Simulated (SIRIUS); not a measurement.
The system is Si3S.

```
CELL_PARAMETERS angstrom
2.94485 0.00000 0.00000
-1.47243 2.55032 0.00000
0.00000 0.00000 7.45856
ATOMIC_POSITIONS crystal
Si 0.00000 0.00000 0.69888
Si 0.00000 0.00000 0.30112
Si 0.33333 0.66667 0.00000
S 0.33333 0.66667 0.50000
```

The cell was built by a generator and needn't be a form met in nature.

* Program: SIRIUS 7.12.0
* Task: single point
* Functional: PBE
* Potentials or basis: PseudoDojo 0.4.1 PBE standard (scalar relativistic)
* Cutoff: 725 eV
* Density cutoff: 2900 eV
* k mesh: 10 × 10 × 4
* Occupations: fermi-dirac, width 0.05 eV
* Spin: no spin polarisation

On this cell: pressure 18.9 GPa; largest force 4.228 eV/Å; band gap on the k mesh none (metal or under the smearing width).

The same run follows on a disturbed copy (atoms moved at random, drawn with an rms of 0.05 Å):

```
Si S
1.0
     2.94485    0.00000    0.00000
    -1.47243    2.55032    0.00000
     0.00000    0.00000    7.45856
Si S
3 1
Direct
  0.00513 0.99223 0.69477
  0.00132 0.00162 0.29520
  0.34848 0.67617 0.00314
  0.32886 0.66880 0.50184
```

**Question.** What does the disturbed cell give?

**Answer.** The energy (extrapolated to zero smearing) moves by -7.9 meV/atom; pressure 18.9 GPa; largest force 4.510 eV/Å; band gap on the k mesh none (metal or under the smearing width).

Forces in eV/Å, atoms in the order of the input:
```
Si  -0.218  0.121  4.503
Si  -0.060  0.015 -3.805
Si  -0.013 -0.001 -0.136
S    0.291 -0.134 -0.562
```

Stress tensor (GPa, compression positive):
```
14.52 -0.92 -0.60
-0.92 13.65  0.53
-0.60  0.53 28.45
```

Caveats: so large a pressure means that the cell lies far from this level's equilibrium, or that cutoff or potentials fall short (some runs); forces of over 1 eV/Å show positions far from the minimum, so gaps and moduli don't describe the material at rest (some runs).

Of two timed runs behind this (PBE single point; inputs of 4 atoms), the shorter took 24 s of wall time and the longer 88 s, on one thread of AMD EPYC 9R45 (Zen 5). The hosts were shared, so the times are rough.
